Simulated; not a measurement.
Molecular dynamics on a 2×2×2 supercell (16 atoms) of LaP (rocksalt), relaxed with r2SCAN. Forces come from PBE in a plane-wave code: Langevin thermostat and barostat (NPT), 300 K, steps of 2 fs. Spin polarisation is off, nuclei are classical, and the run is far too short for thermal averages.

```yaml
crystal:
  lattice:
    - [0.0, 6.0748882047, 6.0748882047]
    - [6.0748882047, 0.0, 6.0748882047]
    - [6.0748882047, 6.0748882047, 0.0]
  atoms:
    - { symbol: La, position: [0.0, 0.0, 0.0] }
    - { symbol: P, position: [0.25, 0.25, 0.25] }
    - { symbol: La, position: [0.0, 0.0, 0.5] }
    - { symbol: P, position: [0.25, 0.25, 0.75] }
    - { symbol: La, position: [0.0, 0.5, 0.0] }
    - { symbol: P, position: [0.25, 0.75, 0.25] }
    - { symbol: La, position: [0.0, 0.5, 0.5] }
    - { symbol: P, position: [0.25, 0.75, 0.75] }
    - { symbol: La, position: [0.5, 0.0, 0.0] }
    - { symbol: P, position: [0.75, 0.25, 0.25] }
    - { symbol: La, position: [0.5, 0.0, 0.5] }
    - { symbol: P, position: [0.75, 0.25, 0.75] }
    - { symbol: La, position: [0.5, 0.5, 0.0] }
    - { symbol: P, position: [0.75, 0.75, 0.25] }
    - { symbol: La, position: [0.5, 0.5, 0.5] }
    - { symbol: P, position: [0.75, 0.75, 0.75] }
kpoints:
  mp_grid: { grid: [2, 2, 2] }
hamiltonian:
  xc: pbe
scf:
  occupations: { method: fermi_dirac, width: 0.026 }
md:
  ensemble: npt_langevin
  temperature: 300
  timestep: 2.0
  n_steps: 20
  initial_velocities: maxwell_boltzmann
  seed: 6320
```

Command: `dft run input.yaml --threads 4 --pin off --max-ram 3686MiB --backend cpu --events-out ev --progress --plain --runs-dir out`. Wall time 110 s on 4 threads of Arm Neoverse V1, with other jobs on the host; peak host memory 1.5 GiB.

```csv
step,t (fs),T (K),free energy F from step 0 (meV/atom),kinetic energy (meV/atom),pressure (GPa),volume (Å³/atom),largest force (eV/Å)
0,0,281,0.0,36.4,-0.57,28.02,0.00
1,2,294,0.1,38.0,-0.55,28.02,0.07
2,4,289,0.4,37.4,-0.52,28.01,0.15
3,6,283,0.9,36.6,-0.48,28.00,0.22
4,8,271,1.7,35.0,-0.45,28.00,0.29
5,10,259,2.6,33.4,-0.40,27.99,0.36
6,12,284,3.8,36.7,-0.34,27.98,0.43
7,14,260,5.2,33.6,-0.32,27.98,0.51
8,16,230,6.8,29.7,-0.29,27.98,0.58
9,18,229,8.5,29.5,-0.22,27.96,0.65
10,20,228,10.3,29.4,-0.14,27.94,0.72
11,22,220,12.3,28.4,-0.07,27.93,0.79
12,24,215,14.2,27.8,0.01,27.90,0.86
13,26,187,16.1,24.2,0.08,27.88,0.92
14,28,162,17.8,21.0,0.17,27.85,0.97
15,30,169,19.5,21.9,0.28,27.82,1.02
16,32,161,21.2,20.8,0.37,27.79,1.07
17,34,158,22.7,20.4,0.44,27.77,1.11
18,36,145,23.9,18.8,0.49,27.76,1.14
19,38,134,24.8,17.3,0.51,27.75,1.16
20,40,126,25.5,16.3,0.51,27.76,1.18
```

The temperature goes from 281 K to 126 K in 40 fs. The thermostat hasn't had time to restore it. The atoms start on their lattice sites with kinetic energy alone, so much of it first passes into potential energy.

Positions (Å) and forces (eV/Å) at step 20:
```
cell (Å): 0.000 6.055 6.055; 6.055 0.000 6.055; 6.055 6.055 0.000
La   0.013  -0.051   0.027    -0.238   0.172  -0.027
P    2.940   3.010   3.041     0.083   0.100   0.048
La   2.973   3.042  -0.038     0.083   0.084   0.421
P    6.249   5.995   3.002    -0.805   0.033  -0.240
La   3.053  -0.053   3.035     0.073   0.468   0.095
P    5.998   2.964   6.063    -0.097   0.097  -0.337
La   6.110   2.993   3.056    -0.688   0.097  -0.080
P    9.114   6.112   6.189     0.171  -0.116  -0.439
La  -0.013   3.029   2.987     0.211  -0.070   0.070
P    3.120   6.162   6.075    -0.488  -0.400  -0.037
La   3.034   6.082   3.072    -0.027  -0.482  -0.272
P    5.922   9.024   5.967     0.317   0.404   0.105
La   2.942   3.031   6.071     0.351  -0.152  -0.386
P    5.970   6.085   8.861     0.628  -0.319   0.941
La   6.014   6.068   6.031     0.294  -0.201  -0.169
P    9.008   9.007   9.026     0.133   0.285   0.307
```
